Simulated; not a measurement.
ScBi: the change of formation energy and pressure with volume per atom

Results calculated with an electronic-structure code, not measured. Plane-wave density functional theory, PAW datasets, Gaussian smearing 0.05 eV: one cell in which all forces lie under 0.002 eV/angstrom; stress (xx yy zz yz xz xy) and pressure positive in compression; site moments are of spin alone; formation energy from the elements run alike, uncorrected.

Cell of the first row (space group Fm-3m, No. 225):
```
CELL_PARAMETERS angstrom
0.00000 2.92940 2.92940
2.92940 0.00000 2.92940
2.92940 2.92940 0.00000
ATOMIC_POSITIONS crystal
Sc 0.50000 0.50000 0.50000
Bi 0.00000 0.00000 0.00000
```

Settings of every row: paw set soft_2; functional PBEsol; spin treatment none; moment partition spheres; spin axis none; wave cutoff 420 eV; k mesh 10x10x10; SCF start atoms; lower state search light; symmetry use detected.

Atom first moment, atom hubbard u: 0 on all atoms.

Limits: formation energy without spin-orbit coupling on heavy elements; the cell comes from a prototype or a list of computed structures and needn't be the stable phase.

```csv
row,volume per atom (Å³),formation energy (eV per atom),pressure (GPa),energy above relaxed cell (meV per atom)
1,25.139,-0.7281,2.881,9.08
2,25.662,?,?,?
3,26.186,-0.7372,-0.002,0
4,26.583,-0.736,-0.948,1.19
5,26.71,-0.7351,-1.233,2.05
6,26.865,-0.7337,-1.575,3.42
7,27.234,-0.7292,-2.343,7.93
```

Question: what formation energy and pressure should row 2 give?

Worked fit of formation energy. Take u = (V_r/V)^(2/3) − 1 with V_r = 26.646 Å³ an atom, which is twice the finite (Eulerian) strain; such expansions in the strain, on which the Birch-Murnaghan equation of state is built, carry the rest volume and the bulk modulus. The shown rows have u = 0.03958, 0.01168, 0.00158, -0.0016, -0.00544, -0.01445. Least squares give formation energy = −0.73558 − 0.274 × u + 11.694 × u² eV per atom; a straight line predicts inner rows, each left out in turn, worse (root mean square 0.0032 against 3.5e-05 eV per atom). All shown rows lie on it to the printed digit. The withheld row has u = 0.0254, so the fit gives −0.73558 − 0.274 × (0.0254) + 11.694 × (0.0254)² = -0.7350 eV per atom.

The calculation gave -0.735 eV per atom. The fit meets it to the printed digit.

Worked fit of pressure. Take u = (V_r/V)^(2/3) − 1 with V_r = 26.646 Å³ an atom, which is twice the finite (Eulerian) strain; such expansions in the strain, on which the Birch-Murnaghan equation of state is built, carry the rest volume and the bulk modulus. The shown rows have u = 0.03958, 0.01168, 0.00158, -0.0016, -0.00544, -0.01445. Least squares give pressure = −1.0908 + 90.304 × u + 253.74 × u² GPa; a straight line predicts inner rows, each left out in turn, worse (root mean square 0.07 against 0.0013 GPa). The rows lie off it by 0.000, -0.001, -0.001, 0.002, 0.000, 0.000. The pressure vanishes at u = 0.0117, or V = 26.19 Å³ an atom, and there the bulk modulus at fixed shape and fractions is B = −V dP/dV = (2/3)(1 + u) dP/du = 64.9 GPa. The withheld row has u = 0.0254, so the fit gives −1.0908 + 90.304 × (0.0254) + 253.74 × (0.0254)² = 1.367 GPa.

The calculation gave 1.364 GPa. The fit lies 0.003 GPa (0.057 % of the column's range) above it; its largest miss of a shown row is 0.002 GPa.

The other values of row 2: energy above relaxed cell 2.19 meV per atom.

Timing: 7 timed runs behind this (PBEsol single point; inputs of 2 atoms) took 0.79 to 0.93 s of wall time each (median 0.88 s), on 4 threads (processor not recorded). Launch command: `dft run input.yaml --threads 4 --pin off --max-ram 4096MiB --backend cpu --events-out ev --progress --plain --runs-dir out`. The program was a development build.
